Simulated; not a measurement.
This CoSi8Ni3 structure is the end of a relaxation. The cell was found from a structure generator's guess, not taken from experiment.

Level of theory: DFT PBE, scalar-relativistic, plane waves, PAW. Cutoff 420 eV, Γ-centred mesh, Gaussian smearing, no spin polarisation.

```cif
data_structure
_symmetry_space_group_name_H-M 'P 1'
_symmetry_Int_Tables_number 1
_cell_length_a 5.4096
_cell_length_b 5.4096
_cell_length_c 5.4096
_cell_angle_alpha 90.000
_cell_angle_beta 90.000
_cell_angle_gamma 90.000
_cell_volume 158.31
loop_
_atom_site_label
_atom_site_type_symbol
_atom_site_fract_x
_atom_site_fract_y
_atom_site_fract_z
_atom_site_occupancy
Co1 Co 0.00000 0.00000 0.00000 1
Si1 Si 0.75198 0.24802 0.75198 1
Si2 Si 0.24802 0.24802 0.24802 1
Si3 Si 0.75198 0.75198 0.24802 1
Si4 Si 0.24802 0.75198 0.75198 1
Si5 Si 0.24802 0.75198 0.24802 1
Si6 Si 0.75198 0.75198 0.75198 1
Si7 Si 0.24802 0.24802 0.75198 1
Si8 Si 0.75198 0.24802 0.24802 1
Ni1 Ni 0.50000 0.00000 0.50000 1
Ni2 Ni 0.50000 0.50000 0.00000 1
Ni3 Ni 0.00000 0.50000 0.50000 1
```

The zero of energy is the elements' standard structures at the same level; no fitted shifts are applied.

Task: What space group does it have?

Result: Pm-3m (No. 221). Conventional cell: a = 5.410 Å. Co has 8 Si at 2.32 Å; Si is surrounded by 1 Co at 2.32 Å, 3 Ni at 2.35 Å and 6 Si at 2.68–2.73 Å; Ni has 8 Si at 2.35 Å.

Task: What is its formation energy per atom?

Result: −0.41 eV/atom. Whether it is stable depends on the other phases of the system, which aren't compared here.

Task: Is it a metal?

Result: Yes, bands cross the Fermi level on the 8×8×8 mesh.

The last run used an 8×8×8 mesh for its 12-atom cell and Gaussian smearing of 0.10 eV. Trial moments died out on the coarse mesh, so the last step has no spin; another magnetic start might hold. A structure relaxed within its symmetry needn't be a true minimum.

Wall time of the runs with 12 atoms in the input, where recorded: PBE single point, 24 s; PBE cell relaxation, 75 s. They ran on one thread of Intel Xeon 6975P-C (Granite Rapids). Launch command: `dft run input.yaml --threads 1 --pin off --max-ram 2560MiB --backend cpu --events-out ev --progress --plain --runs-dir out`. Each time covers all that its run computed. The hosts were shared, so the times are rough. The program was a development build.
